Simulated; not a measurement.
**Polymorphs of SiB5C**

Level of theory: DFT PBE, scalar-relativistic, plane waves, PAW. Settings: cutoff 420 eV, Γ-centred meshes spaced at most about 0.3 Å⁻¹, and about 0.25 Å⁻¹ or finer for metals (2π included), Gaussian smearing. No spin polarisation.

Energies over the elements count from the elements' standard structures at the same level, with no fitted energy shifts.

These are static total energies at zero pressure. The comparison covers the computed candidates alone. Kohn–Sham gaps at this level usually fall short of measured ones. The reference form of C is held partly by dispersion forces, which this level lacks.

Invented guesses were relaxed alike, and ends that match in structure were merged. ΔE counts from the first row. Coordination counts B or Si atoms around C (for each partner element, those within 1.25 times its shortest distance or 1.15 times the sum of covalent radii, where it is the nearest in units of that sum or under 1.3). The ends were matched against large subsets of the Crystallography Open Database and the Materials Project, so a missing match doesn't prove that a structure is unreported.

| # | reached from | type and space group | atoms | Å³/atom | coordination | ΔE (meV/atom) | gap on mesh (eV) | in databases |
| --- | --- | --- | --- | --- | --- | --- | --- | --- |
| 1 | a cell proposed by chemical analogy | C2/m (No. 12) | 14 | 8.9 | C 6 | 0 | 2.47 | no match |
| 2 | a cell proposed by chemical analogy | C2/m (No. 12) | 14 | 9.1 | C 3 | 139 | 0.00 | no match |
| 3 | a cell proposed by chemical analogy | C2/m (No. 12) | 14 | 8.9 | C 5 | 151 | 1.44 | no match |

The lowest: Space group C2/m (No. 12), monoclinic, a = 8.554 Å, b = 6.110 Å, c = 5.271 Å, β = 115.8°. Si has 1 C at 1.90 Å, 2 B at 1.98 Å and 1 Si at 2.32 Å; B on a site of symmetry 1 has 1 C at 1.74 Å and 5 B at 1.77–1.89 Å; B on a site of symmetry m is surrounded by 5 B at 1.76–1.85 Å and 1 C at 1.79 Å; B on a second site of symmetry 1 has 1 C at 1.69 Å, 4 B at 1.76–1.79 Å and 1 Si at 1.98 Å; C is surrounded by 5 B at 1.69–1.79 Å and 1 Si at 1.90 Å. Its energy over the elements is +0.019 eV/atom. The formation energy is too near zero to say whether this cell lies below the elements. An observed structure of this formula, if there is one, may be missing.

```xyz
14
Lattice="4.2771 -3.0549 0.0000 4.2771 3.0549 0.0000 -2.2967 0.0000 4.7443" Properties=species:S:1:pos:R:3 pbc="T T T"
Si    2.0454    0.0000    2.7923
Si    4.2121    0.0000    1.9520
B    -0.8168    0.9429    4.6690
B    -0.8168   -0.9429    4.6690
B    -1.4355    0.0000    3.2044
B     1.9394    1.6592    3.8633
B     1.9394   -1.6592    3.8633
B     7.0743    0.9429    0.0753
B     7.0743   -0.9429    0.0753
B     7.6931    0.0000    1.5399
B     4.3181    1.6592    0.8810
B     4.3181   -1.6592    0.8810
C     0.9051    0.0000    1.2691
C     5.3525    0.0000    3.4752
```

The second: Space group C2/m (No. 12), monoclinic, a = 9.082 Å, b = 5.721 Å, c = 5.951 Å, β = 124.6°. Around Si lie 5 B at 2.01–2.02 Å and 1 Si at 2.20 Å; B on a site of symmetry 1 has 3 B at 1.74–1.83 Å, 2 B at 1.94–1.98 Å and 1 Si at 2.01 Å; B on a site of symmetry m has 1 C at 1.56 Å, 2 B at 1.83 Å, 2 B at 1.94 Å and 1 Si at 2.01 Å; C has 3 B at 1.56 Å; 1 more site not described. Counting B or Si atoms around C, the first has C 6 and the second has C 3. The first holds Si–Si pairs (shortest 2.32 Å) and B–B bonds in all directions (shortest 1.76 Å); the second holds Si–Si pairs (shortest 2.20 Å) and B–B nets (shortest 1.74 Å). Cells relaxed within their symmetry can be saddle points.

Space group C2/m (No. 12). a = 9.082 Å, b = 5.721 Å, c = 5.951 Å, α = 90.00°, β = 124.63°, γ = 90.00°
```csv
atom,site,symmetry,x,y,z
Si,4i,m,0.9977,0.0000,0.6825
B,8j,1,0.1806,0.8303,0.0279
B,4i,m,0.7255,0.5000,0.3220
B,8j,1,0.9285,0.2740,0.8175
C,4i,m,0.8651,0.5000,0.6389
```

Some structure types and database cells were kept out of the candidates from the start, so a known form may be missing.
